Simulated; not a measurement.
A free-standing 1T monolayer of SnO₂ was relaxed with 5 functionals, cell and atoms free, the symmetry of the start kept (meshes: PBE 12×12×1, r2SCAN 12×12×1, PBEsol 12×12×1, LDA 12×12×1, HSE06 6×6×1). The structure was generated, not taken from experiment, and needn't be the ground state; spin polarisation is off.

The r2SCAN result:
```xyz
3
Lattice="3.1889 0.0000 0.0000 -1.5945 2.7617 0.0000 0.0000 0.0000 28.5337" Properties=species:S:1:pos:R:3 pbc="T T F"
Sn    0.0000    0.0000    9.0000
O     0.0000    1.8411    9.9912
O     1.5945    0.9206    8.0088
```
The sheet repeats along a and b alone.

In-plane lattice: a = 3.189 Å, b = 3.189 Å, γ = 120.0°; thickness between the outer nuclei 1.98 Å. Sn is surrounded by 6 O at 2.09 Å; O is surrounded by 3 Sn at 2.09 Å.

Question: How does the cell change with HSE06?

Answer: a = 3.183 Å; the area differs by -0.3 % from r2SCAN's. Sn is surrounded by 6 O at 2.08 Å; O is surrounded by 3 Sn at 2.08 Å.

Question: How does the cell change with LDA?

Answer: a = 3.171 Å; the area differs by -1.2 % from r2SCAN's. Sn is surrounded by 6 O at 2.08 Å; O is surrounded by 3 Sn at 2.08 Å.

Question: Held at the r2SCAN cell, what mean stress do LDA and PBE find, and does its sign point to their own minimum?

Answer: Yes. LDA -1.40 N/m, and its relaxed area is -1.2 % from r2SCAN's; PBE +3.56 N/m, and its relaxed area is +2.4 % from r2SCAN's. Compression counts positive, so a positive stress asks for a larger cell.

Wall times with 3 atoms in the input, where recorded: LDA single point, 3.5 s; PBE band structure, 5.7 s. They ran on 2 threads (processor not recorded). Launch command: `dft run input.yaml --threads 2 --pin off --max-ram 29491MiB --backend cpu --events-out ev --progress --plain --runs-dir out`. This isn't a like-for-like benchmark. The program was a development build.
